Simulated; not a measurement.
The elements of this relaxed trial crystal are hidden behind letters.

```
lattice vectors (Å)
   0.0000    2.8352    2.8352
   2.8352    0.0000    2.8352
   2.8352    2.8352    0.0000
fractional positions
X 0.0000 0.0000 0.0000
Z 0.5000 0.5000 0.5000
```

Theory: DFT PBE, scalar-relativistic, plane waves, PAW. Settings of the last relaxation (2-atom cell): 420 eV, 16×16×16 k points, Gaussian smearing of 0.10 eV, no spin polarisation.

```
Space group                                 : Fm-3m (No. 225)
Conventional cell                           : a = 5.670 Å
Volume per atom                             : 22.79 Å³
Density                                     : 4.37 g/cm³
Energy over the elements                    : −1.67 eV/atom
Gap on the 16×16×16 mesh of the 2-atom cell : 0 eV (a metal)
```

Energies are uncorrected and count from the elements' standard states at the same level.

Q: X is a d-block element of period 5 and Z is a p-block element of period 3. Which elements are they?

A: X = Y, Z = P, so the formula is YP, here in the rock salt type. Density times volume gives a mean mass of 4.37 × 22.79/1.6605 = 60.0 u per atom, and this set has 59.9 u. Around Y lie 6 P at 2.84 Å; around P lie 6 Y at 2.84 Å. Other sets within the hints have nearly the same mass, so mass alone doesn't settle it; this one was computed.

A structure relaxed within its symmetry needn't be a true minimum.

Wall times, where recorded: PBE single point (4 atoms), 3.5 s; PBE cell relaxation (2 runs, 2 to 4 atoms), 12 to 19 s each. They ran on one thread of Arm Neoverse V1. Launch command: `dft run input.yaml --threads 1 --pin off --max-ram 2560MiB --backend cpu --events-out ev --progress --plain --runs-dir out`. This isn't a like-for-like benchmark. The hosts were shared, and the program was a development build.
